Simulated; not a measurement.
Computed with an electronic-structure code, DFT PBE, scalar-relativistic, plane waves, PAW. Settings: cutoff 420 eV, Γ-centred meshes spaced at most about 0.3 Å⁻¹, and about 0.25 Å⁻¹ or finer for metals (2π included), Gaussian smearing. Collinear spin in cells that started with moments and kept them past the coarse steps, no spin elsewhere.

These are static total energies at zero pressure. All come from trial cells, and lower structures may exist.

**Question.** These unrelaxed guesses for B₃Ru₂ are each relaxed within their symmetry. Order them by the energy at which they end, lowest first.
1.

```
B Ru
1.0
     2.85116    0.00000    0.00000
     0.00000    2.85116    0.00000
     0.00000    0.00000    5.28340
B Ru
3 2
Direct
  0.00000 0.00000 0.00000
  0.50000 0.00000 0.63162
  0.00000 0.50000 0.36838
  0.50000 0.00000 0.25601
  0.00000 0.50000 0.74399
```

2.

```
B Ru
1.0
     3.29455    0.00000    0.00000
    -1.64727    2.85316    0.00000
     0.00000    0.00000    6.51849
B Ru
3 2
Direct
  0.33333 0.66667 0.50000
  0.66667 0.33333 0.50000
  0.00000 0.00000 0.00000
  0.00000 0.00000 0.30382
  0.00000 0.00000 0.69618
```

3.

```
B Ru
1.0
     3.20176    0.00000    0.00000
    -1.60088    2.77281    0.00000
     0.00000    0.00000    4.98976
B Ru
3 2
Direct
  0.25000 0.25000 0.00000
  0.75000 0.00000 0.00000
  0.00000 0.75000 0.00000
  0.33333 0.66667 0.25000
  0.66667 0.33333 0.75000
```

4.

```
B Ru
1.0
     3.53531    0.00000    0.00000
    -1.76766    3.06167    0.00000
     0.00000    0.00000    4.34124
B Ru
3 2
Direct
  0.00000 0.00000 0.74540
  0.00000 0.00000 0.25460
  0.66667 0.33333 0.00000
  0.66667 0.33333 0.50000
  0.33333 0.66667 0.00000
```

**Answer.** 2 (ends in P6/mmm, 0 meV/atom), 4 (ends in P-6m2, 38 meV/atom), 1 (ends in P-4m2, 81 meV/atom), 3 (ends in P321, 0.43 eV/atom). Even the lowest end lies +0.17 eV/atom against the elements.

Cells relaxed within their symmetry can be saddle points. The part of the Crystallography Open Database at hand lists B3Ru2 in space group No. 194, which no cell shown has. Some types were kept out of the candidates beforehand, so the set may lack a known form.

Cost: 4 of the runs behind this (PBE cell relaxation; inputs of 5 atoms) took 41 s to 6.9 min of wall time each, on one thread of Intel Xeon at 2.5 GHz (Skylake/Cascade Lake). Launch command: `dft run input.yaml --threads 1 --pin off --max-ram 2560MiB --backend cpu --events-out ev --progress --plain --runs-dir out`. The hosts were shared, so the times are rough. The program was a development build.
